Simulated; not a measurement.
**Structure optimisation: chromium, omega (AlB2-type)**

These are results of DFT, BLYP, plane waves (420 eV) with PAW, scalar-relativistic, not measurements. The PAW files were generated under PBE, with cores re-solved for the functional.

k-point mesh 9×9×13, Fermi-Dirac smearing 0.1 eV, no spin polarisation. Cell and atoms relax.

Starting structure:

```yaml
crystal:
  lattice:
    - [4.0770582338, 0.0, 0.0]
    - [-2.0385291169, 3.5308360031, 0.0]
    - [0.0, 0.0, 2.4992366973]
  atoms:
    - { symbol: Cr, position: [0.0, 0.0, 0.0] }
    - { symbol: Cr, position: [0.3333333333, 0.6666666667, 0.5] }
    - { symbol: Cr, position: [0.6666666667, 0.3333333333, 0.5] }
hamiltonian:
  xc: blyp
  pseudopotentials:
    kind: paw
    paw:
      Cr: "pseudopotentials/Cr.paw"
basis:
  ecutwfc: 420
  fft_grid_basis: typed
kpoints:
  mp_grid: { grid: [9, 9, 13], shift: [0, 0, 0] }
magnetization:
  spin_polarized: false
scf:
  occupations: { method: fermi_dirac, width: 0.1 }
relax:
  max_steps: 60
  f_tol: 0.01
  cell: {}
output:
  write_density: true
  write_potential: true
  elf: true
  volumetric_format: npy
```

Question: What cell does the relaxation end in?

Answer: P6/mmm with a = 4.290 Å, c = 2.306 Å (c/a = 0.538); 12.26 Å³ per atom against 11.99 at the start (2.2 %).

Question: How much energy does the relaxation gain?

Answer: 114.3 meV per atom.

Spin polarisation is off here; a magnetic state may lie lower.

Timing: the BLYP relaxation behind this (3 atoms in its input) took 22 s on 2 threads of Intel Xeon Platinum 8259CL (Skylake/Cascade Lake). The host was shared, so the time is rough. The program was a development build.
